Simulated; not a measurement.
Lattice vibrations of Al₅Cu at Γ

The calculation used an electronic-structure code, DFT PBE, scalar-relativistic, plane waves, PAW. Plane waves to 420 eV; Γ-centred k mesh 16×16×4; Fermi-Dirac smearing of 0.15 eV. No spin polarisation. Phonons by linear response, acoustic sum rule imposed.

Relaxed structure:
```yaml
crystal:
  lattice:
    - [2.46486, -1.42321, 0.02936]
    - [2.46486, 1.42321, 0.02936]
    - [-1.81446, 0.00000, 13.38132]
  atoms:
    - { symbol: Al, position: [0.30027, 0.30027, 0.64996] }
    - { symbol: Al, position: [0.41666, 0.41666, 0.00141] }
    - { symbol: Al, position: [0.19965, 0.19965, 0.34900] }
    - { symbol: Al, position: [0.69113, 0.69113, 0.82404] }
    - { symbol: Al, position: [0.80847, 0.80847, 0.17631] }
    - { symbol: Cu, position: [0.58335, 0.58335, 0.49928] }
```

The structure comes from a generated guess, relaxed at this level; another structure or a mixture of phases may lie lower. In a metal, frequencies depend on the k mesh and the smearing, soft modes most.

Optical modes at Γ:
| frequency (cm⁻¹) | degeneracy |
| --- | --- |
| 56 | 1 |
| 56 | 1 |
| 75 | 1 |
| 75 | 1 |
| 124 | 1 |
| 124 | 1 |
| 136 | 1 |
| 138 | 1 |
| 138 | 1 |
| 155 | 1 |
| 155 | 1 |
| 174 | 1 |
| 250 | 1 |
| 291 | 1 |
| 313 | 1 |

All 15 optical modes at Γ are real: no displacement of atoms at fixed cell lowers the energy to second order. Strains and modes at other wave vectors aren't tested by this run.

Timing: the PBE phonon run behind this took 4.5 min on 4 threads of Arm Neoverse V2, with a peak memory of 2.2 GiB. The command was `dft run input.yaml --threads 4 --pin off --max-ram 8192MiB --backend cpu --events-out ev --progress --plain --runs-dir out`. The host was shared, and the program was a development build.
